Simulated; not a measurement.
Theory: DFT PBE, scalar-relativistic, plane waves, PAW. Settings: cutoff 420 eV, Γ-centred meshes spaced at most about 0.3 Å⁻¹, and about 0.25 Å⁻¹ or finer for metals (2π included), Gaussian smearing. Spin is collinear.

All energies are static (0 K, no zero-point motion).

Problem. Order these relaxed structures of ZrNbTe₃ by energy, lowest first, with the energy over the lowest of them.
A.
(parallel moments up to 3.2 μB, with smaller opposite ones on Te)
```
CELL_PARAMETERS angstrom
5.53837 0.00000 0.00000
0.00000 5.53837 0.00000
0.00000 0.00000 5.53837
ATOMIC_POSITIONS crystal
Zr 0.50000 0.50000 0.50000
Nb 0.00000 0.00000 0.00000
Te 0.50000 0.00000 0.50000
Te 0.50000 0.50000 0.00000
Te 0.00000 0.50000 0.50000
```

B.
(parallel moments up to 1.7 μB)
```
CELL_PARAMETERS angstrom
5.38120 0.00000 0.00000
0.00000 5.38120 0.00000
0.00000 0.00000 5.38120
ATOMIC_POSITIONS crystal
Zr 0.00000 0.00000 0.00000
Nb 0.50000 0.50000 0.50000
Te 0.00000 0.50000 0.50000
Te 0.50000 0.00000 0.50000
Te 0.50000 0.50000 0.00000
```

C.
(parallel moments up to 2.8 μB)
```
CELL_PARAMETERS angstrom
3.35847 1.93901 4.11590
-3.35847 1.93901 4.11590
0.00000 -3.87803 4.11590
ATOMIC_POSITIONS crystal
Zr 0.50000 0.50000 0.50000
Nb 0.00000 0.00000 0.00000
Te 0.50000 0.50000 0.00000
Te 0.00000 0.50000 0.50000
Te 0.50000 0.00000 0.50000
```

D.
(parallel moments up to 0.8 μB)
```
CELL_PARAMETERS angstrom
6.29914 0.00000 0.00000
-3.14957 5.45522 0.00000
0.00000 0.00000 4.97379
ATOMIC_POSITIONS crystal
Zr 0.00000 0.00000 0.00000
Nb 0.00000 0.00000 0.50000
Te 0.48349 0.00000 0.00000
Te 0.00000 0.48349 0.00000
Te 0.51651 0.51651 0.00000
```

Solution. B (0 meV/atom), C (54 meV/atom), A (87 meV/atom), D (393 meV/atom). Forms: B cubic perovskite type, Pm-3m; C R-3m; A cubic perovskite type, Pm-3m; D P-62m. Counting Te atoms around Nb and Zr (those within 1.25 times the shortest such distance or 1.15 times the sum of covalent radii; the shortest distance is added where it is long for a bond): B has Zr 12 from 3.8 Å, Nb 6; C has Zr 6, Nb 6; A has Zr 6, Nb 12 from 3.9 Å; D has Zr 6, Nb 12 from 3.9 Å. All come from invented guesses. The lowest form computed isn't among them: it has space group P4mm (No. 99), 39.1 Å³/atom and lies 0.47 eV/atom below the best shown. Even the lowest of the cells shown lies +0.44 eV/atom against the elements.

These runs have no spin–orbit coupling, which can matter for Te. Another magnetic order may lie lower. Cells relaxed within their symmetry can be saddle points. Some candidate types were left out of the draw beforehand, so a known form may be missing.
